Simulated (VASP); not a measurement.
# Settings for MgO: energy and pressure at two fixed cells

MgO, R3m (no. 160), 2 atoms in the cell. PW86R exchange with PBE correlation; PAW potentials Mg, O (PBE set). VASP 6.6.1.

Wanted: energy difference within 1 meV/atom; pressure within 0.1 GPa; forces within 0.005 eV/Å; gap on the mesh within 0.01 eV.

Second cell: the displaced cell, volume scaled by 1.03.

The series start from ENCUT (eV): 520; k mesh: 8 x 8 x 8; PREC and ADDGRID: Accurate; LASPH: yes; EDIFF (eV): 1e-7; ALGO and mixing: Normal; LREAL: no; GGA_COMPAT: no. Each series keeps the choices made before it, and each single choice may use up half of a tolerance. Times cover all steps of a run.

## ENCUT (eV)

| ENCUT (eV) | Energy difference (meV/atom) | Pressure (GPa) | Forces, largest deviation (eV/Å) | Gap on the mesh (eV) | Time (s) |
|---|---|---|---|---|---|
| 300 | -6.7 | -32.42 | 0.0013 | 4.972 | 9.6 |
| 350 | -9.8 | -6.87 | 0.0018 | 4.974 | 10 |
| 400 | -11.0 | 3.77 | 0.0006 | 4.959 | 12 |
| 450 | -11.6 | 7.95 | 0.0010 | 4.952 | 13 |
| 520 | -11.4 | 9.11 | 0.0008 | 4.951 | 14 |
| 600 | -11.3 | 8.77 | 0.0009 | 4.952 | 14 |
| 700 | -11.2 | 8.66 | 0.0006 | 4.954 | 25 |
| 800 | -11.2 | 8.91 | 0.0003 | 4.957 | 24 |
| 900 | -11.2 | 9.08 | 0.0001 | 4.957 | 30 |
| 1000 | -11.2 | 9.10 | 0.0001 | 4.957 | 26 |
| 1200 (reference) | -11.2 | 9.09 | 0.0000 | 4.957 | 40 |

Chosen: 900, the loosest value from which every tighter one stays within half of the tolerance.

## k mesh

| k mesh | Energy difference (meV/atom) | Pressure (GPa) | Forces, largest deviation (eV/Å) | Gap on the mesh (eV) | Time (s) |
|---|---|---|---|---|---|
| 4 x 4 x 4 | -11.3 | 9.10 | 0.0007 | 4.949 | 12 |
| 6 x 6 x 6 | -11.2 | 9.07 | 0.0000 | 4.957 | 18 |
| 8 x 8 x 8 | -11.2 | 9.08 | 0.0000 | 4.957 | 30 |
| 10 x 10 x 10 | -11.2 | 9.08 | 0.0000 | 4.957 | 47 |
| 12 x 12 x 12 (reference) | -11.2 | 9.08 | 0.0000 | 4.957 | 72 |

Chosen: 6 x 6 x 6.

## PREC and ADDGRID

| PREC and ADDGRID | Energy difference (meV/atom) | Pressure (GPa) | Forces, largest deviation (eV/Å) | Gap on the mesh (eV) | Time (s) |
|---|---|---|---|---|---|
| Low | -11.3 | 9.11 | 0.0011 | 4.958 | 7.7 |
| Normal | -11.2 | 9.07 | 0.0000 | 4.957 | 9.1 |
| Accurate | -11.2 | 9.07 | 0.0000 | 4.957 | 18 |
| Accurate, ADDGRID (reference) | -11.2 | 9.07 | 0.0000 | 4.957 | 37 |

Chosen: Low.

## LASPH

| LASPH | Energy difference (meV/atom) | Pressure (GPa) | Forces, largest deviation (eV/Å) | Gap on the mesh (eV) | Time (s) |
|---|---|---|---|---|---|
| no | -11.3 | 9.11 | 0.0001 | 4.958 | 5.6 |
| yes (reference) | -11.3 | 9.11 | 0.0000 | 4.958 | 7.7 |

Chosen: no.

## EDIFF (eV)

| EDIFF (eV) | Energy difference (meV/atom) | Pressure (GPa) | Forces, largest deviation (eV/Å) | Gap on the mesh (eV) | Time (s) |
|---|---|---|---|---|---|
| 0.0001 | -11.3 | 9.06 | 0.0010 | 4.957 | 4.8 |
| 1e-5 | -11.3 | 9.07 | 0.0001 | 4.957 | 5.0 |
| 1e-6 | -11.3 | 9.07 | 0.0000 | 4.957 | 5.0 |
| 1e-7 | -11.3 | 9.11 | 0.0000 | 4.958 | 5.6 |
| 1e-8 (reference) | -11.3 | 9.12 | 0.0000 | 4.958 | 5.9 |

Chosen: 1e-7.

## ALGO and mixing

| ALGO and mixing | Energy difference (meV/atom) | Pressure (GPa) | Forces, largest deviation (eV/Å) | Gap on the mesh (eV) | Time (s) |
|---|---|---|---|---|---|
| Normal | -11.3 | 9.11 | 0.0000 | 4.958 | 5.6 |
| Fast | -11.3 | 9.13 | 0.0000 | 4.958 | 6.4 |
| All | -11.3 | 9.13 | 0.0000 | 4.958 | 5.8 |
| Damped, TIME 0.4 | -11.3 | 9.11 | 0.0000 | 4.958 | 7.8 |

Chosen: Normal; no other choice that stays within half of the tolerance saves 30 % of the time.

## LREAL

| LREAL | Energy difference (meV/atom) | Pressure (GPa) | Forces, largest deviation (eV/Å) | Gap on the mesh (eV) | Time (s) |
|---|---|---|---|---|---|
| no | -11.3 | 9.11 | 0.0000 | 4.958 | 5.6 |
| Auto | -9.6 | 8.09 | 0.0215 | 4.953 | 8.0 |

Chosen: no.

## GGA_COMPAT

| GGA_COMPAT | Energy difference (meV/atom) | Pressure (GPa) | Forces, largest deviation (eV/Å) | Gap on the mesh (eV) | Time (s) |
|---|---|---|---|---|---|
| no | -11.3 | 9.11 | 0.0000 | 4.958 | 5.6 |
| yes | -11.3 | 9.11 | 0.0002 | 4.958 | 5.6 |

Chosen: no.

## All choices together

| Input | Energy difference (meV/atom) | Pressure (GPa) | Forces, largest deviation (eV/Å) | Gap on the mesh (eV) | Time (s) |
|---|---|---|---|---|---|
| program defaults, coarse mesh (naive) | -12.7 | 3.66 | 0.0010 | 4.957 | 2.3 |
| chosen settings | -11.3 | 9.11 | 0.0014 | 4.958 | 5.6 |
| reference settings throughout | -11.2 | 9.10 | 0.0000 | 4.957 | 138 |

The tolerance is met.

Values of the reference run: Forces: 0.1686, 0.1686, 0.1686, -0.1686, -0.1686, -0.1686 eV/Å.

## The input

INCAR:
```
ALGO     = Normal         # electronic algorithm
EDIFF    = 1E-7           # SCF threshold, eV
ENCUT    = 900            # plane-wave cutoff, eV
GGA      = ML             # functional
GGA_COMPAT= False        
ISIF     = 2              # what is computed and relaxed
ISMEAR   = 0              # smearing method
KPAR     = 2            
LASPH    = False          # aspherical terms in the spheres
LCHARG   = False          # write CHGCAR
LREAL    = False          # projectors in reciprocal space
LWAVE    = False          # write WAVECAR
NBANDS   = 11             # bands
NELM     = 150            # most SCF steps
PREC     = Low            # precision mode
SIGMA    = 0.02           # smearing width, eV
```

KPOINTS:
```
Automatic mesh
0
Gamma
  6 6 6
  0 0 0
```

POSCAR.step1:
```
MgO
1.0
    0.0000000000      2.1177651331      2.1177651331
    2.1177651331      0.0000000000      2.1177651331
    2.1177651331      2.1177651331      0.0000000000
Mg O
1 1
Direct
    0.0000000000      0.0000000000      0.0000000000
    0.5068830500      0.5068830500      0.5068830500
```

POSCAR.step2:
```
MgO
1.0
    0.0000000000      2.0970013927      2.0970013927
    2.0970013927      0.0000000000      2.0970013927
    2.0970013927      2.0970013927      0.0000000000
Mg O
1 1
Direct
    0.0000000000      0.0000000000      0.0000000000
    0.5068830500      0.5068830500      0.5068830500
```

Commands (each step's output is kept before the next begins):
```
cat potpaw_PBE.64/Mg/POTCAR potpaw_PBE.64/O/POTCAR > POTCAR
cp POSCAR.step1 POSCAR
mpirun -np 2 vasp_std > vasp.out
rm WAVECAR CHG
cp POSCAR.step2 POSCAR
mpirun -np 2 vasp_std > vasp.out
```

Limits: One atom is displaced by 0.05 Å on purpose; pressure, forces and gap belong to that cell (POSCAR.step2), and the energy difference is that of POSCAR.step1 less this one; the gap is that of the mesh's own k points, so odd and even meshes can disagree.

The chosen input took VASP 6.6.1 5.6 s on 2 cores (Intel Xeon Platinum 8259CL @ 2.50GHz (Skylake/Cascade Lake)), a shared host.

## An input that fails: cutoff far too low

It runs to its end, but against the unchanged starting input it is off by 101.5 meV/atom in the energy difference, 301.88 GPa in the pressure, 0.0520 eV/Å in the forces, 1.654 eV in the gap on the mesh.

Changes against the starting input:
```
(all steps)
- ENCUT = 520
+ ENCUT = 150
```
